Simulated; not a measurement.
# GdBr3 (BiF3 type): other levels of theory at one geometry

An exercise on one series of results from a longer session: the logs are not shown, and one member is left open.

Computed with an electronic-structure code (DFT at several levels, plane waves, PAW, unless a step's input says otherwise).

2 further runs of the same task are left out: 2 that didn't finish.

## The system as given

It takes space group Fm-3m (No. 225, cubic). Conventional cell: a = 7.435 Å, b = 7.435 Å, c = 7.435 Å, α = 90.00°, β = 90.00°, γ = 90.00°. Gd (site symmetry m-3m) is surrounded by 8 Br at 3.22 Å. Around Br (site symmetry m-3m) lie 8 Br at 3.22 Å. Around Br (site symmetry -43m) lie 4 Gd at 3.22 Å and 4 Br at 3.22 Å.

Coordinates:

```cif
data_structure
_symmetry_space_group_name_H-M 'Fm-3m'
_symmetry_Int_Tables_number 225
_cell_length_a 7.4350
_cell_length_b 7.4350
_cell_length_c 7.4350
_cell_angle_alpha 90.000
_cell_angle_beta 90.000
_cell_angle_gamma 90.000
_cell_volume 411.00
loop_
_atom_site_label
_atom_site_type_symbol
_atom_site_symmetry_multiplicity
_atom_site_Wyckoff_symbol
_atom_site_fract_x
_atom_site_fract_y
_atom_site_fract_z
_atom_site_occupancy
Gd1 Gd 4 a 0.00000 0.00000 0.00000 1
Br1 Br 4 b 0.50000 0.00000 0.00000 1
Br2 Br 8 c 0.25000 0.75000 0.75000 1
```

An earlier run at PBE+U (U_eff = 6 eV on Gd 4f) left this cell at 25.687 Å³/atom and 0.00 GPa (6×6×6 mesh), mesh gap 1.36 eV, moments in the atoms' spheres Gd 7.06 μB.

Levels to run: PBE+U with U = 5 eV on Gd 4f; PBE+U with U = 2 eV on Gd 4f; PBE+U+SOC with U = 6 eV on Gd 4f, moments along [001]; HSE06; PBE+U+SOC with U = 6 eV on Gd 4f, moments along [111]. Hardware: 2 threads of Arm Neoverse V2, shared host.

Set-up of the first run:

input.yaml

```yaml
crystal:
  lattice:
    - [0.0, 3.7174897661, 3.7174897661]
    - [3.7174897661, 0.0, 3.7174897661]
    - [3.7174897661, 3.7174897661, 0.0]
  atoms:
    - { symbol: Gd, position: [0.0, 0.0, 0.0], spin: 7.76 }
    - { symbol: Br, position: [0.5, 0.5, 0.5] }
    - { symbol: Br, position: [0.25, 0.25, 0.25] }
    - { symbol: Br, position: [0.75, 0.75, 0.75] }
basis:
  ecutwfc: 420
  ecutrho_ratio: 4
kpoints:
  mp_grid: { grid: [6, 6, 6] }
hamiltonian:
  xc: pbe
  hubbard: { sites: [{ species: Gd, l: f, u_eff: 5.0 }] }
scf:
  occupations: { method: gaussian, width: 0.05 }
  lower_state_search: "off"
output:
  forces: true
  stress: true
  eigenvalues: true
  populations: true
  hubbard: { sites: [{ species: Gd, l: f }] }
  dos: { projected: true, de: 0.02 }
magnetization:
  spin_polarized: true
checkpoint:
  read: start.run
  write: ck
  compress: false
  write_wavefunctions: false
  write_every: 100000
```

start.run holds the state of a PBE+U run on this cell.

Started as:

```sh
$ dft run input.yaml --threads 2 --pin off --max-ram 2662MiB --backend cpu --events-out ev --progress --plain --runs-dir out
```

Steps of the session up to this table: PBE+U with U = 5 eV on Gd 4f; PBE+U with U = 2 eV on Gd 4f; Seeding on a coarse mesh: PBE+U+SOC with U = 6 eV on Gd 4f, moments along [001]; PBE+U+SOC with U = 6 eV on Gd 4f, moments along [001]; HSE06; Seeding on a coarse mesh: PBE+U+SOC with U = 6 eV on Gd 4f, moments along [111]; PBE+U+SOC with U = 6 eV on Gd 4f, moments along [111].

One table of the session follows, with a row left open; its other results are not shown here.

```
                                                level  gap on the mesh (eV)  pressure (GPa)  largest spin moment (μB)
                         PBE+U with U = 6 eV on Gd 4f                  1.36             0.0                      7.06
                         PBE+U with U = 2 eV on Gd 4f                     ?               ?                         ?
                         PBE+U with U = 5 eV on Gd 4f                  1.38             0.0                      7.04
PBE+U+SOC with U = 6 eV on Gd 4f, moments along [001]                  1.28             0.0                      7.01
PBE+U+SOC with U = 6 eV on Gd 4f, moments along [111]                  1.29             0.0                      7.01
                                                HSE06                  2.28            -1.1                      7.04
```

Estimate the missing values for PBE+U with U = 2 eV on Gd 4f.

As computed: gap on the mesh (eV): 0.71; pressure (GPa): 0.1; largest spin moment (μB): 6.96. In the column «gap on the mesh (eV)» it is the lowest.

To keep in mind: Runs that start from the base's state can stay on it, so another U may have a lower state that wasn't reached. Warnings in the runs' records: stress scf threshold loose, stability check not made, stress exchange threshold loose.

Timing: 8 timed runs behind this (inputs of 4 atoms) needed 5.1 to 77 s of wall time each (median 29 s), on 2 threads of Arm Neoverse V2. For example: PBE+U single point (2 runs), 5.1 to 6.1 s each; PBE+U single point with spin-orbit coupling (4 runs), 28 to 39 s each; HSE06 single point, 77 s. The times give a sense of scale, and aren't a controlled comparison. The machines were shared, and the program was a development build.
